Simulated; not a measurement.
Input

```yaml
crystal:
  lattice:
    - [-2.9183853751, 2.9183853751, 2.9183853751]
    - [2.9183853751, -2.9183853751, 2.9183853751]
    - [2.9183853751, 2.9183853751, -2.9183853751]
  atoms:
    - { symbol: Rb, position: [0.0, 0.0, 0.0] }
hamiltonian:
  xc: revpbe
  pseudopotentials:
    kind: paw_fr
    paw:
      Rb: "pseudopotentials/Rb.paw"
basis:
  ecutwfc: 420
  fft_grid_basis: typed
kpoints:
  mp_grid: { grid: [8, 8, 8], shift: [0, 0, 0] }
magnetization:
  noncollinear: true
  spin_orbit: true
scf:
  occupations: { method: fermi_dirac, width: 0.1 }
```

and its output:

```
Engine: dft, aarch64-unknown-linux-gnu
Pseudopotentials: kind: paw_fr
Pseudopotential: Rb, paw_fr, valence charge 9, recommended cutoff 420 eV (normal) 
Functional definition: revPBE
  parameter kappa = 1.245
  parameter beta = 0.06672455060314922
  exchange = pbe_x(kappa = kappa, mu = beta*pi^2/3)
  correlation = pbe_c(beta = beta)
non-collinear run that drives no moment, with spin-orbit: no starting moment large enough to seed its density (crystal.atoms[].spin), no starting occupations that ask for one, no magnetisation constraint and no magnetic field, so the semilocal B_xc is pinned to zero
Crystal: 1 atoms, lattice volume = 99.423 Å³
Basis set: ecut = 420 eV, 1961 PW (Γ)
Bands: 18, of which v1, the nominal top of the filled ones, is band 9 counted from 1 (8 counted from 0)
Symmetry: 48 space group operations + 48 with time reversal
Magnetic group: BNS 229.141 (UNI 1643), of the structure as read, at distance tolerance 4.6e-5 Å
k-points: 29 of 512
Projection manifold: j_resolved (fully-relativistic pseudo-atomic orbitals)
Non-local potential: Rb, projectors of the file, l = 0: 3, l = 1: 4, l = 2: 4
PAW form: soft (Blöchl's): semilocal exchange-correlation on the pseudo side does not see the compensation charge
PAW frozen core: Rb, regenerated for the run's functional, and the local potential with it (the file was generated under x = pbe(κ = 0.804, μ = 0.2195149727645171), c = pbe(β = 0.06672455060314922))
PAW one-centre angular grid: Rb, 110 points (default); XC on 64 Gauss nodes
Initial density: superposition of atomic densities (chi_scale 0.1, normalization cell)
Initial wavefunctions: pseudopotential atomic-orbital guess
Functional: x = revpbe(κ = 1.245, μ = 0.2195149727645171), c = pbe(β = 0.06672455060314922)
SCF iter   1: F=—  HF=-3272.716391 eV  |F-HF|=—  |Δ(HF+E_count)|=         —  Δρ=2.64e-3  dr2=1.85e-2  dr2_m=0.00e0 (ungated)  ethr=3.10e-3  |M|=0.00e0 ∫|m|=0.00e0 μB  |m|>n=0.0e0 m-floor=0.0e0 τ_xc=0.0e0  β_m=0.30  ⟨swp⟩=8.2  Hψ=1658  notcnv=0
spin=Noncollinear: Kerker preconditioning applied to the charge; magnetization (m_x, m_y, m_z) channels mix plain (no charge-response kernel on spin).
SCF iter   2: F=—  HF=-3272.717583 eV  |F-HF|=—  |Δ(HF+E_count)|=   1.19e-3  Δρ=2.03e-3  dr2=1.22e-2  dr2_m=0.00e0 (ungated)  ethr=2.05e-4  |M|=0.00e0 ∫|m|=0.00e0 μB  |m|>n=0.0e0 m-floor=0.0e0 τ_xc=0.0e0  β_m=0.58  ⟨swp⟩=1.2  Hψ=386  notcnv=0
SCF iter   3: F=—  HF=-3272.719343 eV  |F-HF|=—  |Δ(HF+E_count)|=   1.76e-3  Δρ=8.89e-4  dr2=1.59e-3  dr2_m=0.00e0 (ungated)  ethr=1.36e-4  |M|=0.00e0 ∫|m|=0.00e0 μB  |m|>n=0.0e0 m-floor=0.0e0 τ_xc=0.0e0  β_m=0.82  ⟨swp⟩=2.1  Hψ=460  notcnv=0
SCF iter   4: F=—  HF=-3272.719956 eV  |F-HF|=—  |Δ(HF+E_count)|=   6.13e-4  Δρ=8.89e-4  dr2=6.05e-4  dr2_m=0.00e0 (ungated)  ethr=1.77e-5  |M|=0.00e0 ∫|m|=0.00e0 μB  |m|>n=0.0e0 m-floor=0.0e0 τ_xc=0.0e0  β_m=0.67  ⟨swp⟩=2.1  Hψ=385  notcnv=0
SCF iter   5: F=—  HF=-3272.719918 eV  |F-HF|=—  |Δ(HF+E_count)|=   3.73e-5  Δρ=2.05e-4  dr2=2.82e-5  dr2_m=0.00e0 (ungated)  ethr=6.72e-6  |M|=0.00e0 ∫|m|=0.00e0 μB  |m|>n=0.0e0 m-floor=0.0e0 τ_xc=0.0e0  β_m=0.83  ⟨swp⟩=1.7  Hψ=327  notcnv=0
SCF iter   6: F=—  HF=-3272.719898 eV  |F-HF|=—  |Δ(HF+E_count)|=   2.07e-5  Δρ=1.76e-5  dr2=3.69e-7  dr2_m=0.00e0 (ungated)  ethr=3.14e-7  |M|=0.00e0 ∫|m|=0.00e0 μB  |m|>n=0.0e0 m-floor=0.0e0 τ_xc=0.0e0  β_m=0.92  ⟨swp⟩=2.0  Hψ=384  notcnv=0
SCF iter   7: F=-3272.719898 eV  HF=-3272.719898 eV  |F-HF|=2.55e-8  |Δ(HF+E_count)|=   6.36e-7  Δρ=3.86e-6  dr2=1.72e-8  dr2_m=0.00e0 (ungated)  ethr=1.11e-9  |M|=0.00e0 ∫|m|=0.00e0 μB  |m|>n=0.0e0 m-floor=0.0e0 τ_xc=0.0e0  ⟨swp⟩=2.5  Hψ=574  notcnv=0
SCF 1 converged in 7 iterations: F = -3272.719898 eV  dr2 = 1.72e-8
SCF converged after 7 iterations
Magnetization: |M| = 0.0000 μB,  M = (+0.0000, +0.0000, +0.0000) μB
Absolute magnetization: 0.0000 μB (∫|m|)
  site 0: m = (+0.0000, +0.0000, +0.0000) μB, |m| = 0.0000 μB  (R = 2.09 Å)
Free energy (F): -3272.719898 eV
Harris-Foulkes:  -3272.719898 eV  (|F-HF|=2.55e-8)
Internal energy: -3272.685879 eV  (E = F + TS)
E sigma→0 (E₀):  -3272.702889 eV
Entropy (-TS):   -0.034019 eV (-34.019 meV/atom)
Fermi energy:    1.701832 eV
--- Per-component energies (eV) ---
  E_band       = -121.974203
  E_kinetic    = 190.776819
  E_local      = -726.278864  (includes V_loc(G=0)·N_el)
  E_nonlocal   = 172.731286
  E_hartree    = 206.233314
  E_xc         = -129.689655
  E_vxc        = -135.218096  (∫ρ·V_xc dr)
  E_paw        = -2622.794533  (= ΣΔE_a)
  E_vpaw       = -36.453266  (= ΣTr[D̂ρ^β])
  E_aug_tail   = -0.000001  (compensation charges beyond the density's cutoff)
  E_ewald      = -363.616936
  E_core_change = -0.047309  (= ΣΔE_core)
  E_smearing   = -0.034019  (= −TS)
  E_closure    = 0.000000  (closes the sum)
  Σ components = -3272.719898   (vs F -3272.719898, Δ=0.00e0)
```

Time and hardware: the run behind this needed 1.1 s on 4 threads (processor not recorded). The program was a development build.
